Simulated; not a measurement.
The calculation used DFT PBE, scalar-relativistic, plane waves, PAW. All cells share a 420 eV cutoff and Γ-centred k meshes spaced about 0.3 Å⁻¹ or finer (0.25 for metals, 2π included). No spin polarisation in the final relaxations.

Temperature and zero-point effects are left out. All come from trial cells, and lower structures may exist.

Task: Which of these relaxed structures of Tl2SbBr2Cl is the lowest in energy?
A.

```
CELL_PARAMETERS angstrom
5.64923 0.00000 0.00000
0.00000 5.64923 0.00000
0.00000 0.00000 7.52874
ATOMIC_POSITIONS crystal
Tl 0.00000 0.50000 0.92302
Tl 0.50000 0.00000 0.92302
Sb 0.50000 0.50000 0.26078
Br 0.00000 0.50000 0.35107
Br 0.50000 0.00000 0.35107
Cl 0.00000 0.00000 0.77665
```

B.

```
CELL_PARAMETERS angstrom
4.76326 0.00000 0.00000
0.00000 4.76326 0.00000
0.00000 0.00000 10.34243
ATOMIC_POSITIONS crystal
Tl 0.50000 0.50000 0.28275
Tl 0.50000 0.50000 0.71725
Sb 0.00000 0.00000 0.00000
Br 0.00000 0.00000 0.71971
Br 0.00000 0.00000 0.28029
Cl 0.50000 0.50000 0.00000
```

C.

```
CELL_PARAMETERS angstrom
2.05180 1.18461 14.37111
-2.05180 1.18461 14.37111
0.00000 -2.36922 14.37111
ATOMIC_POSITIONS crystal
Tl 0.28379 0.28379 0.28379
Tl 0.71621 0.71621 0.71621
Sb 0.50000 0.50000 0.50000
Br 0.43531 0.43531 0.43531
Br 0.56469 0.56469 0.56469
Cl 0.00000 0.00000 0.00000
```

Result: C. It has space group R-3m (No. 166); the next, A, with space group P4mm (No. 99), lies 60 meV/atom higher. Counting Br or Cl atoms around Sb and Tl (for each partner element, those within 1.25 times its shortest distance or 1.15 times the sum of covalent radii, where it is the nearest in units of that sum or under 1.3; the shortest distance is added where it is long for a bond), the lowest has Tl 6 from 3.2 Å, Sb 2 and the next has Tl 3 from 3.0 Å, Sb 4.

No dispersion correction is applied, so the spacing and binding between layers, chains or molecules are poorly described (P4mm, P4/mmm), and this can change margins and order among such cells. These runs have no spin–orbit coupling, which can matter for Sb and Tl. Cells relaxed within their symmetry can be saddle points. Some structure types and database cells were kept out of the candidates from the start, so a known form may be missing.

Time and hardware: 6 of the runs behind this (inputs of 6 atoms; 1 unconverged or failed) lasted 55 s to 12 min of wall time each (median 2.9 min), on one thread of Arm Neoverse N1. Launch command: `dft run input.yaml --threads 1 --pin off --max-ram 2560MiB --backend cpu --events-out ev --progress --plain --runs-dir out`. The hosts were shared with other jobs. The program was a development build.
